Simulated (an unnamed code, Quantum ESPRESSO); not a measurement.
# Tuning the work function of Fe(100), part 2 of 9

Which overlayers raise and which lower the work function of Fe(100), and does electronegativity predict it?

Quantum ESPRESSO 7.5; plane-wave DFT, PBE, GBRV ultrasoft pseudopotentials; geometry by the unnamed code with PAW datasets.

So far. Step 2 (Geometry from the unnamed code, clean face): The relaxation lowers the energy by 4 meV an atom. Held were the atoms numbered 1, 2 and 3; the forces quoted are those on the free ones.

### Step 3. Self-consistent run, clean face

Open boundaries by another road: assume_isolated = 'esm' with bc1, the slab centred on z = 0.

Level of this step: plane-wave DFT, PBE, GBRV ultrasoft pseudopotentials (Quantum ESPRESSO 7.5).

clean.esm.in reads:

```
&control
  prefix = 'clean.esm'
  outdir = './out'
  pseudo_dir = './pseudo'
  calculation = 'scf'
  tprnfor = .true.
/
&system
  ibrav = 0
  nat = 5
  ntyp = 1
  ecutwfc = 40
  ecutrho = 200
  occupations = 'smearing'
  smearing = 'mv'
  degauss = 0.02
  assume_isolated = 'esm'
  esm_bc = 'bc1'
  nspin = 2
  starting_magnetization(1) = 0.42
/
&electrons
  conv_thr = 1e-07
  mixing_beta = 0.4
  electron_maxstep = 120
  mixing_mode = 'local-TF'
/
ATOMIC_SPECIES
  Fe  55.8450  fe_pbe_v1.5.uspp.F.UPF
CELL_PARAMETERS angstrom
  2.87000000000000 0.00000000000000 0.00000000000000
  0.00000000000000 2.87000000000000 0.00000000000000
  0.00000000000000 0.00000000000000 21.74000000000000
ATOMIC_POSITIONS crystal
  Fe  0.000000000000 0.000000000000 -0.130132880717
  Fe  0.500000000000 0.500000000000 -0.064125521017
  Fe  0.000000000000 0.000000000000 0.001881838683
  Fe  0.500000000000 0.500000000000 0.068037321700
  Fe  -0.000000000000 0.000000000000 0.130132880717
K_POINTS automatic
  8 8 1 0 0 0
```

Run with:

```console
$ OMP_NUM_THREADS=1 mpirun -n 4 pw.x -nk 4 -in clean.esm.in > clean.esm.out
```

The program printed:

```text
Program PWSCF v.7.5 starts
[citation notice left out]

     Parallel version (MPI & OpenMP), running on       4 processor cores
     Number of MPI processes:                 4
     Threads/MPI process:                     1

     MPI processes distributed on     1 nodes
[...]
Current dimensions of program PWSCF are:
     Max number of different atomic species (ntypx) = 10
     Max number of k-points (npk) =  40000
     Max angular momentum in pseudopotentials (lmaxx) =  4
     Message from routine setup:
     using ibrav=0 with symmetry is DISCOURAGED, use correct ibrav instead

     K-points division:     npool     =       4
     Subspace diagonalization in iterative solution of the eigenvalue problem:
     a serial algorithm will be used

     G-vector sticks info
     --------------------
     sticks:   dense  smooth     PW     G-vecs:    dense   smooth      PW
     Sum         481     373    121                57817    41305    7453

     Using Slab Decomposition

     bravais-lattice index     =            0
     lattice parameter (alat)  =       5.4235  a.u.
     unit-cell volume          =    1208.4256 (a.u.)^3
     number of atoms/cell      =            5
     number of atomic types    =            1
     number of electrons       =        80.00
     number of Kohn-Sham states=           48
     kinetic-energy cutoff     =      40.0000  Ry
     charge density cutoff     =     200.0000  Ry
     scf convergence threshold =      1.0E-07
     mixing beta               =       0.4000
     number of iterations used =            8  local-TF  mixing
     Exchange-correlation=  SLA  PW   PBX  PBC
                           (   1   4   3   4   0   0   0)

     Effective Screening Medium Method
     =================================
     Boundary Conditions: Vacuum-Slab-Vacuum
     total charge in unit cell        =   0.0000
     grid points for fit at edges     =        4

     celldm(1)=   5.423514  celldm(2)=   0.000000  celldm(3)=   0.000000
     celldm(4)=   0.000000  celldm(5)=   0.000000  celldm(6)=   0.000000

     crystal axes: (cart. coord. in units of alat)
               a(1) = (   1.000000   0.000000   0.000000 )
               a(2) = (   0.000000   1.000000   0.000000 )
               a(3) = (   0.000000   0.000000   7.574913 )

     reciprocal axes: (cart. coord. in units 2 pi/alat)
               b(1) = (  1.000000  0.000000  0.000000 )
               b(2) = (  0.000000  1.000000  0.000000 )
               b(3) = (  0.000000  0.000000  0.132015 )

     PseudoPot. # 1 for Fe read from file:
     ./pseudo/fe_pbe_v1.5.uspp.F.UPF
     Pseudo is Ultrasoft + core correction, Zval = 16.0
     Generated by new atomic code, or converted to UPF format
     Using radial grid of  861 points,  6 beta functions with:
                l(1) =   0
                l(2) =   0
                l(3) =   1
                l(4) =   1
                l(5) =   2
                l(6) =   2
     Q(r) pseudized with  8 coefficients,  rinner =    1.000   1.000   1.000
                                                       1.000   1.000

     atomic species   valence    mass     pseudopotential
     Fe               16.00    55.84500     Fe( 1.00)

     Starting magnetic structure
     atomic species   magnetization
     Fe              0.420

      8 Sym. Ops. (no inversion) found

   Cartesian axes

     site n.     atom                  positions (alat units)
         1        Fe     tau(   1) = (   0.0000000   0.0000000  -0.9857452  )
         2        Fe     tau(   2) = (   0.5000000   0.5000000  -0.4857452  )
         3        Fe     tau(   3) = (   0.0000000   0.0000000   0.0142548  )
         4        Fe     tau(   4) = (   0.5000000   0.5000000   0.5153768  )
         5        Fe     tau(   5) = (   0.0000000   0.0000000   0.9857452  )

     number of k points=    15  Marzari-Vanderbilt smearing, width (Ry)=  0.0200
                       cart. coord. in units 2pi/alat
        k(    1) = (   0.0000000   0.0000000   0.0000000), wk =   0.0156250
        k(    2) = (   0.0000000   0.1250000   0.0000000), wk =   0.0625000
        k(    3) = (   0.0000000   0.2500000   0.0000000), wk =   0.0625000
        k(    4) = (   0.0000000   0.3750000   0.0000000), wk =   0.0625000
        k(    5) = (   0.0000000  -0.5000000   0.0000000), wk =   0.0312500
        k(    6) = (   0.1250000   0.1250000   0.0000000), wk =   0.0625000
        k(    7) = (   0.1250000   0.2500000   0.0000000), wk =   0.1250000
        k(    8) = (   0.1250000   0.3750000   0.0000000), wk =   0.1250000
        k(    9) = (   0.1250000  -0.5000000   0.0000000), wk =   0.0625000
        k(   10) = (   0.2500000   0.2500000   0.0000000), wk =   0.0625000
[...]
k(   15) = (  -0.5000000  -0.5000000   0.0000000), wk =   0.0156250

     Dense  grid:    57817 G-vectors     FFT dimensions: (  25,  25, 192)

     Smooth grid:    41305 G-vectors     FFT dimensions: (  24,  24, 180)

     Check: negative core charge=   -0.000032
     Generating pointlists ...
     new r_m :   0.3503 (alat units)  1.9000 (a.u.) for type    1

     Initial potential from superposition of free atoms

     starting charge      75.0000, renormalised to      80.0000

     negative rho (up, down):  3.681E-04 1.504E-04
     Starting wfcs are   65 randomized atomic wfcs

     Self-consistent Calculation

     iteration #  1     ecut=    40.00 Ry     beta= 0.40
     Davidson diagonalization with overlap
     ethr =  1.00E-02,  avg # of iterations =  5.0

     negative rho (up, down):  9.826E-03 8.985E-03

     total energy              =   -1250.61702635 Ry
     estimated scf accuracy    <      11.67992919 Ry

     total magnetization       =    15.79 Bohr mag/cell
     absolute magnetization    =    16.18 Bohr mag/cell

     iteration #  2     ecut=    40.00 Ry     beta= 0.40
[...]
negative rho (up, down):  2.006E-02 2.566E-02

[...]
total energy              =   -1249.26844516 Ry
     estimated scf accuracy    <       4.48846188 Ry

     total magnetization       =    15.43 Bohr mag/cell
     absolute magnetization    =    15.84 Bohr mag/cell

     iteration #  3     ecut=    40.00 Ry     beta= 0.40
[...]
total magnetization       =    13.62 Bohr mag/cell
     absolute magnetization    =    14.24 Bohr mag/cell

     iteration # 20     ecut=    40.00 Ry     beta= 0.40
[...]
negative rho (up, down):  3.591E-04 8.169E-04

[...]
total energy              =   -1251.54919377 Ry
     estimated scf accuracy    <       0.00002177 Ry

     total magnetization       =    13.61 Bohr mag/cell
     absolute magnetization    =    14.23 Bohr mag/cell

     iteration # 21     ecut=    40.00 Ry     beta= 0.40
[...]
negative rho (up, down):  3.935E-04 8.543E-04

[...]
total energy              =   -1251.54911602 Ry
     estimated scf accuracy    <       0.00000612 Ry

     total magnetization       =    13.61 Bohr mag/cell
     absolute magnetization    =    14.23 Bohr mag/cell

     iteration # 22     ecut=    40.00 Ry     beta= 0.40
[...]
negative rho (up, down):  4.319E-04 8.931E-04

[...]
total energy              =   -1251.54904147 Ry
     estimated scf accuracy    <       0.00000110 Ry

     total magnetization       =    13.61 Bohr mag/cell
     absolute magnetization    =    14.23 Bohr mag/cell

     iteration # 23     ecut=    40.00 Ry     beta= 0.40
[...]
c_bands:  1 eigenvalues not converged
[...]
negative rho (up, down):  3.950E-04 8.527E-04

[...]
total energy              =   -1251.54908475 Ry
     estimated scf accuracy    <       0.00000077 Ry

     total magnetization       =    13.61 Bohr mag/cell
     absolute magnetization    =    14.23 Bohr mag/cell

     iteration # 24     ecut=    40.00 Ry     beta= 0.40
[...]
negative rho (up, down):  3.781E-04 8.342E-04

[...]
total energy              =   -1251.54910740 Ry
     estimated scf accuracy    <       0.00000042 Ry

     total magnetization       =    13.61 Bohr mag/cell
     absolute magnetization    =    14.23 Bohr mag/cell

     iteration # 25     ecut=    40.00 Ry     beta= 0.40
[...]
negative rho (up, down):  3.814E-04 8.365E-04

[...]
total energy              =   -1251.54909406 Ry
     estimated scf accuracy    <       0.00000019 Ry

     total magnetization       =    13.61 Bohr mag/cell
     absolute magnetization    =    14.23 Bohr mag/cell

     iteration # 26     ecut=    40.00 Ry     beta= 0.40
[...]
c_bands:  1 eigenvalues not converged
[...]
negative rho (up, down):  3.779E-04 8.324E-04

     Magnetic moment per site  (integrated on atomic sphere of radius R)
     atom   1 (R=0.350)  charge= 14.1629  magn=  2.9999
     atom   2 (R=0.350)  charge= 14.3206  magn=  2.4779
     atom   3 (R=0.350)  charge= 14.3099  magn=  2.6189
     atom   4 (R=0.350)  charge= 14.3507  magn=  2.4200
     atom   5 (R=0.350)  charge= 14.1934  magn=  2.9741

[...]
End of self-consistent calculation

 ------ SPIN UP ------------

          k = 0.0000 0.0000 0.0000 (  5219 PWs)   bands (ev):

   -92.7653 -92.7157 -92.1626 -91.9887 -91.9228 -58.9286 -58.9134 -58.7200
   -58.7200 -58.6598 -58.6598 -58.2361 -58.1989 -58.1989 -58.0059 -58.0059
   -57.9847 -57.9369 -57.9369 -57.8983 -11.8167 -10.3449  -8.6262  -8.5388
    -8.4712  -8.1380  -8.0393  -7.1474  -6.5089  -6.5089  -6.4752  -6.4752
    -6.3490  -6.1643  -6.1643  -6.1022  -6.0773  -5.9530  -5.8370  -5.5335
    -5.3280  -5.3280  -5.3242  -4.8456  -4.7348  -4.4443  -4.4443  -4.2254

          k = 0.0000 0.1250 0.0000 (  5213 PWs)   bands (ev):

   -92.7646 -92.7148 -92.1608 -91.9889 -91.9230 -58.9286 -58.9139 -58.7283
   -58.7185 -58.6683 -58.6578 -58.2396 -58.2103 -58.1934 -58.0111 -58.0076
   -57.9832 -57.9412 -57.9392 -57.8959 -11.5138 -10.0841  -8.4863  -8.4333
    -8.3323  -8.1046  -7.8889  -7.1280  -6.6802  -6.6060  -6.5848  -6.5677
    -6.4748  -6.4227  -6.3114  -5.8601  -5.8442  -5.8183  -5.7665  -5.5717
    -5.3636  -5.2803  -5.0144  -4.8856  -4.8800  -4.6655  -4.3009  -4.2455

          k = 0.0000 0.2500 0.0000 (  5179 PWs)   bands (ev):

   -92.7627 -92.7128 -92.1564 -91.9894 -91.9234 -58.9288 -58.9152 -58.7482
   -58.7150 -58.6884 -58.6528 -58.2501 -58.2346 -58.1790 -58.0248 -58.0129
   -57.9838 -57.9515 -57.9395 -57.8907 -10.6637  -9.4372  -8.3463  -8.2262
    -8.1357  -7.9620  -7.3866  -6.9717  -6.9029  -6.7738  -6.7478  -6.6944
    -6.5755  -6.5297  -6.3689  -5.9741  -5.7709  -5.6165  -5.5430  -5.3284
    -5.2979  -5.2182  -5.1127  -4.9194  -4.8517  -4.7775  -4.2319  -4.1029

          k = 0.0000 0.3750 0.0000 (  5153 PWs)   bands (ev):

   -92.7609 -92.7107 -92.1519 -91.9900 -91.9237 -58.9293 -58.9167 -58.7679
   -58.7114 -58.7083 -58.6479 -58.2630 -58.2558 -58.1620 -58.0440 -58.0210
   -57.9763 -57.9618 -57.9439 -57.8849  -9.5079  -8.9159  -8.4043  -8.1547
    -8.0679  -7.4944  -7.2349  -7.1111  -6.9166  -6.8231  -6.8079  -6.6729
    -6.5978  -6.0882  -6.0025  -5.9341  -5.7534  -5.7327  -5.4757  -5.3071
    -5.2520  -5.1208  -4.9623  -4.7133  -4.6899  -4.2365  -4.0960  -4.0442

          k = 0.0000-0.5000 0.0000 (  5150 PWs)   bands (ev):

   -92.7601 -92.7098 -92.1499 -91.9903 -91.9238 -58.9295 -58.9173 -58.7760
   -58.7165 -58.7099 -58.6458 -58.2687 -58.2641 -58.1537 -58.0533 -58.0257
   -57.9658 -57.9650 -57.9532 -57.8821  -8.8303  -8.6629  -8.6090  -8.1494
    -8.0519  -7.3287  -7.1987  -7.0854  -6.9586  -6.8756  -6.7499  -6.7388
    -6.5574  -6.1641  -6.0125  -5.7261  -5.6344  -5.5842  -5.5284  -5.2269
    -5.1941  -4.9664  -4.6190  -4.0922  -3.9912  -3.9575  -3.8801  -3.7571

          k = 0.1250 0.1250 0.0000 (  5201 PWs)   bands (ev):

   -92.7638 -92.7140 -92.1592 -91.9889 -91.9230 -58.9284 -58.9140 -58.7276
   -58.7264 -58.6679 -58.6651 -58.2416 -58.2097 -58.2010 -58.0159 -58.0114
   -57.9811 -57.9441 -57.9405 -57.8948 -11.2177  -9.8216  -8.3094  -8.3023
    -8.2191  -7.9041  -7.9033  -7.1929  -6.8731  -6.7904  -6.6197  -6.5723
    -6.5384  -6.4553  -6.3790  -6.1126  -5.7572  -5.7045  -5.5997  -5.5926
    -5.2284  -5.2130  -5.0662  -5.0153  -4.7441  -4.4478  -4.4086  -4.3826

[...]
the Fermi energy is    -3.8656 ev

!    total energy              =   -1251.54909577 Ry
     estimated scf accuracy    <       0.00000009 Ry
     smearing contrib. (-TS)   =       0.00178956 Ry
     internal energy E=F+TS    =   -1251.55088533 Ry

     The total energy is F=E-TS. E is the sum of the following terms:
     one-electron contribution =   11499.46705890 Ry
     hartree contribution      =   -5766.81623969 Ry
     xc contribution           =    -146.03521719 Ry
     ewald contribution        =   -6838.16648736 Ry

     total magnetization       =    13.61 Bohr mag/cell
     absolute magnetization    =    14.23 Bohr mag/cell

     convergence has been achieved in  26 iterations

     negative rho (up, down):  3.779E-04 8.324E-04

     Forces acting on atoms (cartesian axes, Ry/au):

     atom    1 type  1   force =     0.00000000    0.00000000    0.01712510
     atom    2 type  1   force =     0.00000000    0.00000000   -0.01773311
     atom    3 type  1   force =     0.00000000    0.00000000   -0.00295154
     atom    4 type  1   force =     0.00000000    0.00000000    0.00364741
     atom    5 type  1   force =     0.00000000    0.00000000    0.00143501

     Total force =     0.025136     Total SCF correction =     0.002961
     SCF correction compared to forces is large: reduce conv_thr to get better values

[...]
=------------------------------------------------------------------------------=
   JOB DONE.
=------------------------------------------------------------------------------=
[...]
```

Read from the output:

| Property | Result |
| --- | --- |
| free energy | -17028.1929 eV |
| Fermi energy | -3.866 eV |
| magnetization | 13.61 μB |
| absolute magnetization | 14.23 μB |
| site moments | 3.000, 2.478, 2.619, 2.42, 2.974 μB |
| vacuum line at the lower end of the cell, over the Fermi level | 3.867 eV |
| vacuum line at the upper end of the cell, over the Fermi level | 3.865 eV |

The potential energy, planar mean oscillates, so the rows of the table below give means over windows of 1.47 Å about each position, cut where the curve ends. Its maxima inside the range that stand out by 2 % of the span (Å: eV): -2.1: -5.69, -0.7: -5.50, 0.8: -5.52, 2.1: -7.01. Its minima: -2.8: -16.9, -1.4: -16.8, 0.0: -16.7, 1.5: -17.0, 2.8: -17.0.

Electrostatic potential energy of an electron; zero at the Fermi level. Table of potential energy, planar mean by z; means over each step:

```
 z (Å)  potential energy, planar mean (eV)
-10.13                                3.87
 -8.66                                3.87
 -7.19                                3.86
 -5.72                                3.81
 -4.25                                2.15
 -2.78                               -10.7
 -1.31                               -11.1
  0.16                               -11.1
  1.63                               -11.6
  3.10                               -9.47
  4.57                                3.04
  6.04                                3.84
  7.51                                3.86
  8.98                                3.86
 10.45                                3.86
```

The vacuum levels are read from the outermost 0.7 Å of the cell on either side.

The run needed 26 iterations to bring the estimated error under 1e-07 Ry; the largest force on any atom, held or free, is 0.46 eV/Å. The cell keeps a moment of 13.6 μB.

Inside the slab this potential holds the local part of the pseudopotentials, which can be repulsive at the nuclei; only its value in the vacuum has a meaning of its own.

(Continued in part 3 of 9.)

[Logs are printed without paths, hosts, clocks, repeated set-up lines and the standing remarks that a program may print on its own settings, such as how far it seeks lower states.]

[Hosts, paths, dates, database ids (printed as entryN), source tags and the programs' standing remarks are cut or masked in the printed files.]

[Maps of the electrostatic potential energy from the unnamed code leave out the sawtooth potential of an applied field or a dipole correction, so their vacuum need not be flat; planar profiles and work functions include it.]
